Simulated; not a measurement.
## Redistribution: CHClF2 + C4H10O → CH2F2O + C4H9Cl

Species: CHClF2 `FC(F)Cl`, singlet; C4H10O (tert-butanol) `CC(C)(C)O`, singlet; CH2F2O `OC(F)F`, singlet; C4H9Cl (2-chloro-2-methylpropane) `CC(C)(C)Cl`, singlet. The partners trade Cl for OH; both sit on C, so the bond types are kept.

Shapes, held fixed at every level: PBE0-D4/def2-TZVP. Flexible molecules stand in one conformer, not always the lowest. Programs: an electronic-structure code. Electronic energies: no zero-point or thermal term.

```
               level                    kind  ΔE (kJ/mol)  less CCSD(T)/CBS estimate core time (sum over the molecules)
    SPW92/def2-TZVPP                     LDA        -59.8                       +4.1                               17 s
r2SCAN-D4/def2-TZVPP                meta-GGA        -61.2                       +2.7                               56 s
 BHLYP-D4/def2-TZVPP           global hybrid        -67.0                       -3.1                               39 s
  wB97M-V/def2-TZVPP  range-separated hybrid        -62.5                       +1.4                            2.2 min
       CCSD/def2-SVP   coupled cluster or CI        -72.4                       -8.5                                  –
  CCSD(T)/def2-TZVPP   coupled cluster or CI        -65.0                       -1.1                             12 min
     CCSD/def2-TZVPP   coupled cluster or CI        -65.2                       -1.3                                  –
CCSD(T)/CBS estimate   coupled cluster or CI        -63.9                        0.0                             14 min
```

The highest level, CCSD(T)/CBS estimate, gives ΔE = -63.9 kJ/mol; the levels span -72.4 to -59.8. The column of differences is taken from that level and isn't an error. No measured value is set beside it here. The CBS estimate extrapolates MP2 from def2-TZVPP and def2-QZVPP and adds CCSD(T) − MP2 in the triple-zeta set, cores frozen. Core time is wall time times threads, on shared x86 and Arm servers, and rough.

Every level puts the exchange clearly downhill, with OH favoured on the difluorinated carbon and Cl on the tert-butyl carbon. The main reason is probably the geminal interaction between oxygen and fluorine: an oxygen lone pair donates into the C–F antibonding orbitals, and the electron-poor carbon gains more from a strongly donating, electronegative OH group than from Cl. tert-Butanol has no comparable acceptor bonds on its carbinol carbon, so the preference isn't matched on the other side.

Because the bond types are conserved, much of the correlation error cancels, and even the LDA lies only 4.1 kJ/mol from the reference. Triples hardly matter: in the triple-zeta set, CCSD and CCSD(T) give -65.2 and -65.0 kJ/mol. The basis weighs more, as CCSD in the double-zeta set gives -72.4 kJ/mol, probably through an uneven description of the polar bonds and lone pairs. The favourable exchange energy doesn't show that difluoromethanol would persist, since α-fluoro alcohols readily lose HF to form carbonyl compounds.

Cost: 27 of the runs behind this (inputs of 5 to 15 atoms) needed 0.7 s to 17 min of wall time each (median 4.3 s), on 2 to 4 threads of Arm Neoverse V1 or Intel Xeon 6975P-C (where recorded). Among them: BHLYP-D4/def2-TZVPP single point (4 runs, 5 to 15 atoms), 1.4 to 5.5 s each; CCSD(T)/def2-SVP single point (4 runs, 5 to 15 atoms), 0.95 to 12 s each; r2SCAN-D4/def2-TZVPP single point (4 runs, 5 to 15 atoms), 2.4 to 7.5 s each; wB97M-V/def2-TZVPP single point (4 runs, 5 to 15 atoms), 4.3 to 19 s each; PBE0-D4/def2-TZVP vibrational analysis (3 runs, 5 to 14 atoms), 28 s to 2.4 min each; CCSD(T)/def2-TZVPP single point (4 runs, 5 to 15 atoms), 12 s to 17 min each. Launch command of the longest: `dft run in.yaml --threads 4 --pin off --events-out ev --progress --plain --max-ram 10444MiB`. Each time covers all that its run computed. Some hosts were shared, so the times are rough. The program was a development build.
